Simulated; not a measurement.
Input

```yaml
crystal:
  lattice:
    - [2.4197976612, 0.0, 0.0]
    - [0.0, 2.4197976612, 0.0]
    - [0.0, 0.0, 2.4197976612]
  atoms:
    - { symbol: Co, position: [0.0, 0.0, 0.0], spin: 1.933 }
hamiltonian:
  xc: revpbe
  pseudopotentials:
    kind: paw
    paw:
      Co: "pseudopotentials/Co.paw"
basis:
  ecutwfc: 420
  fft_grid_basis: typed
kpoints:
  mp_grid: { grid: [15, 15, 15], shift: [0, 0, 0] }
magnetization:
  spin_polarized: true
scf:
  occupations: { method: fermi_dirac, width: 0.05 }
  lower_state_search: "off"
output:
  stress: true
```

Terminal output

```
Engine: dft, aarch64-unknown-linux-gnu
Pseudopotentials: kind: paw
Pseudopotential: Co, paw, valence charge 17, recommended cutoff 420 eV (normal) 
Functional definition: revPBE
  parameter kappa = 1.245
  parameter beta = 0.06672455060314922
  exchange = pbe_x(kappa = kappa, mu = beta*pi^2/3)
  correlation = pbe_c(beta = beta)
Crystal: 1 atoms, lattice volume = 14.169 Å³
Basis set: ecut = 420 eV, 257 PW (Γ)
Bands: 14, of which v1, the nominal top of the filled ones, is band 9 counted from 1 (8 counted from 0)
Symmetry: 48 space group operations
Space group: Pm-3m (ITA 221), of the structure as read, at distance tolerance 2.4e-5 Å
Magnetic group: BNS 221.92 (UNI 1594), of the structure as read, at distance tolerance 2.4e-5 Å
k-points: 120 of 3375
Non-local potential: Co, projectors of the file, l = 0: 3, l = 1: 2, l = 2: 3, l = 3: 1
PAW form: soft (Blöchl's): semilocal exchange-correlation on the pseudo side does not see the compensation charge
PAW frozen core: Co, regenerated for the run's functional, and the local potential with it (the file was generated under x = pbe(κ = 0.804, μ = 0.2195149727645171), c = pbe(β = 0.06672455060314922))
PAW one-centre angular grid: Co, 590 points (default); XC on 64 Gauss nodes
Initial density: superposition of atomic densities (chi_scale 0.1, normalization cell)
Starting moments: Σ|m| = 1.933 μB on 1 of 1 site
Initial wavefunctions: pseudopotential atomic-orbital guess
Functional: x = revpbe(κ = 1.245, μ = 0.2195149727645171), c = pbe(β = 0.06672455060314922)
iter 1 solved again at ethr=1.24e-3 eV; its pass at ethr=3.10e-3 eV (dr2=2.10e-1 eV) is discarded
SCF iter   1: F=—  HF=-5128.750179 eV  |F-HF|=—  |Δ(HF+E_count)|=         —  Δρ=4.88e-2 (↑4.88e-2 ↓2.60e-2)  dr2=2.10e-1  dr2_m=1.33e-1  M=1.856 μB ∫|m|=1.870 μB  β_m=1.00  ethr=1.24e-3  ⟨swp⟩=1.0  Hψ=22180  notcnv=0
SCF iter   2: F=—  HF=-5128.755895 eV  |F-HF|=—  |Δ(HF+E_count)|=   5.72e-3  Δρ=1.72e-2 (↑1.38e-2 ↓1.72e-2)  dr2=2.12e-2  dr2_m=1.92e-2  M=1.877 μB ∫|m|=1.939 μB  β_m=1.00  ethr=1.24e-3  ⟨swp⟩=2.6  Hψ=5767  notcnv=0
SCF iter   3: F=—  HF=-5128.778657 eV  |F-HF|=—  |Δ(HF+E_count)|=   2.28e-2  Δρ=9.38e-3 (↑7.09e-3 ↓9.38e-3)  dr2=9.00e-3  dr2_m=2.16e-3  M=1.888 μB ∫|m|=1.971 μB  β_m=1.00  ethr=1.25e-4  ⟨swp⟩=2.0  Hψ=5097  notcnv=0  defer=20
SCF iter   4: F=—  HF=-5128.806848 eV  |F-HF|=—  |Δ(HF+E_count)|=   2.82e-2  Δρ=3.40e-3 (↑3.40e-3 ↓2.51e-3)  dr2=1.23e-4  dr2_m=1.05e-3  M=1.903 μB ∫|m|=1.993 μB  β_m=1.00  ethr=5.29e-5  ⟨swp⟩=2.2  Hψ=6208  notcnv=0  defer=21
SCF iter   5: F=—  HF=-5128.825946 eV  |F-HF|=—  |Δ(HF+E_count)|=   1.91e-2  Δρ=3.26e-3 (↑1.25e-3 ↓3.26e-3)  dr2=4.78e-4  dr2_m=5.83e-4  M=1.917 μB ∫|m|=2.010 μB  β_m=1.00  ethr=7.26e-7  ⟨swp⟩=2.0  Hψ=5906  notcnv=0  defer=21
SCF iter   6: F=—  HF=-5128.837680 eV  |F-HF|=—  |Δ(HF+E_count)|=   1.17e-2  Δρ=1.27e-3 (↑1.25e-3 ↓1.27e-3)  dr2=1.39e-5  dr2_m=1.98e-4  M=1.925 μB ∫|m|=2.019 μB  β_m=1.00  ethr=7.26e-7  ⟨swp⟩=2.0  Hψ=5977  notcnv=0  defer=21
SCF iter   7: F=—  HF=-5128.844818 eV  |F-HF|=—  |Δ(HF+E_count)|=   7.14e-3  Δρ=1.77e-3 (↑7.96e-4 ↓1.77e-3)  dr2=9.08e-5  dr2_m=2.06e-4  M=1.935 μB ∫|m|=2.028 μB  β_m=1.00  ethr=8.16e-8  ⟨swp⟩=2.0  Hψ=5597  notcnv=0  defer=21
SCF iter   8: F=—  HF=-5128.848853 eV  |F-HF|=—  |Δ(HF+E_count)|=   4.04e-3  Δρ=1.79e-3 (↑4.04e-4 ↓1.79e-3)  dr2=2.39e-4  dr2_m=1.18e-4  M=1.942 μB ∫|m|=2.035 μB  β_m=1.00  ethr=8.16e-8  ⟨swp⟩=2.0  Hψ=5449  notcnv=0  defer=21
SCF iter   9: F=—  HF=-5128.851370 eV  |F-HF|=—  |Δ(HF+E_count)|=   2.52e-3  Δρ=2.58e-3 (↑1.09e-3 ↓2.58e-3)  dr2=1.03e-3  dr2_m=9.47e-5  M=1.948 μB ∫|m|=2.042 μB  β_m=0.30  ethr=8.16e-8  ⟨swp⟩=2.0  Hψ=5515  notcnv=0  defer=21
Mixer restart at iter 9: flushing history
spin-set hold released at iteration 9 (site moments contracting): the magnetisation degrees of freedom join the quasi-Newton model from the next iteration; the mixer history was flushed
SCF iter  10: F=—  HF=-5128.852905 eV  |F-HF|=—  |Δ(HF+E_count)|=   1.53e-3  Δρ=1.25e-3 (↑1.25e-3 ↓8.88e-4)  dr2=1.04e-4  dr2_m=4.27e-5  M=1.946 μB ∫|m|=2.041 μB  β_m=0.46  ethr=8.16e-8  ⟨swp⟩=2.7  Hψ=5941  notcnv=0  defer=21
SCF iter  11: F=—  HF=-5128.854523 eV  |F-HF|=—  |Δ(HF+E_count)|=   1.62e-3  Δρ=3.47e-3 (↑7.32e-4 ↓3.47e-3)  dr2=1.36e-3  dr2_m=2.85e-4  M=1.956 μB ∫|m|=2.051 μB  β_m=0.47  ethr=8.16e-8  ⟨swp⟩=2.8  Hψ=6333  notcnv=0  defer=21
SCF iter  12: F=—  HF=-5128.854756 eV  |F-HF|=—  |Δ(HF+E_count)|=   2.33e-4  Δρ=9.38e-4 (↑7.50e-4 ↓9.38e-4)  dr2=2.88e-6  dr2_m=9.18e-5  M=1.957 μB ∫|m|=2.053 μB  β_m=0.74  ethr=8.16e-8  ⟨swp⟩=2.5  Hψ=5820  notcnv=0  defer=21
SCF iter  13: F=—  HF=-5128.854785 eV  |F-HF|=—  |Δ(HF+E_count)|=   2.86e-5  Δρ=5.98e-5 (↑2.80e-5 ↓5.98e-5)  dr2=4.94e-7  dr2_m=7.58e-8  M=1.958 μB ∫|m|=2.055 μB  β_m=0.82  ethr=1.69e-8  ⟨swp⟩=2.0  Hψ=5497  notcnv=0  defer=21
iter 14 met the thresholds in force, and the SCF goes on: an eigenvalue changes by 0.53 meV, over its tolerance of 0.50 meV (output.eigenvalues, Limitations)
SCF iter  14: F=-5128.854785 eV  HF=-5128.854785 eV  |F-HF|=5.88e-9  |Δ(HF+E_count)|=   1.88e-8  Δρ=9.99e-6 (↑4.67e-6 ↓9.99e-6)  dr2=9.86e-9  dr2_m=3.45e-9  M=1.958 μB ∫|m|=2.054 μB  β_m=0.91  ethr=5.88e-10  ⟨swp⟩=2.6  Hψ=11040  notcnv=0
SCF iter  15: F=-5128.854785 eV  HF=-5128.854785 eV  |F-HF|=3.52e-10  |Δ(HF+E_count)|=   2.17e-9  Δρ=1.34e-6 (↑1.23e-6 ↓1.34e-6)  dr2=4.30e-10  dr2_m=3.51e-11  M=1.958 μB ∫|m|=2.054 μB  ethr=5.80e-11  ⟨swp⟩=1.6  Hψ=9403  notcnv=0
SCF 1 converged in 15 iterations: F = -5128.854785 eV  dr2 = 4.30e-10
SCF converged after 15 iterations
an eigenvalue changed by more than its tolerance at an iteration that met the thresholds in force, so the SCF went on 1 time: the last check found none over its tolerance
Magnetization: 1.9583 μB (9.4791 up, 7.5209 down)
Absolute magnetization: 2.0544 μB (∫|ρ↑−ρ↓|, with the PAW one-centre terms)
Spin contamination: 0.0292 ħ² per cell (⟨S²⟩ above its minimum at these occupations)
Per-site moments (μB) at R_I (Å): [(1.9893314432320208, 0.998166535245)]
Free energy (F): -5128.854785 eV
Harris-Foulkes:  -5128.854785 eV  (|F-HF|=3.52e-10)
Internal energy: -5128.841292 eV  (E = F + TS)
E sigma→0 (E₀):  -5128.848038 eV
Entropy (-TS):   -0.013492 eV (-13.492 meV/atom)
Fermi energy:    13.782570 eV
--- Per-component energies (eV) ---
  E_band       = -329.270561
  E_kinetic    = 449.914072
  E_local      = -3294.625330  (includes V_loc(G=0)·N_el)
  E_nonlocal   = 457.462323
  E_hartree    = 1376.281541
  E_xc         = -156.987149
  E_vxc        = -202.147841  (∫ρ·V_xc dr)
  E_paw        = -1521.103110  (= ΣΔE_a)
  E_vpaw       = -492.435423  (= ΣTr[D̂ρ^β])
  E_aug_tail   = 0.000101  (compensation charges beyond the density's cutoff)
  E_ewald      = -2439.750786
  E_core_change = -0.032954  (= ΣΔE_core)
  E_smearing   = -0.013492  (= −TS)
  E_closure    = -0.000000  (closes the sum)
  Σ components = -5128.854785   (vs F -5128.854785, Δ=0.00e0)
--- Stress (GPa, compression-positive) ---
       -8.824150       0.000000       0.000000
        0.000000      -8.824150       0.000000
        0.000000      -0.000000      -8.824150
  P = ⅓ Tr σ = -8.8242 GPa (-88.242 kbar)
```

Timing: the revPBE equation of state behind this took 3.2 s of wall time on 2 threads of Arm Neoverse V1. The host was shared with other jobs. The program was a development build.
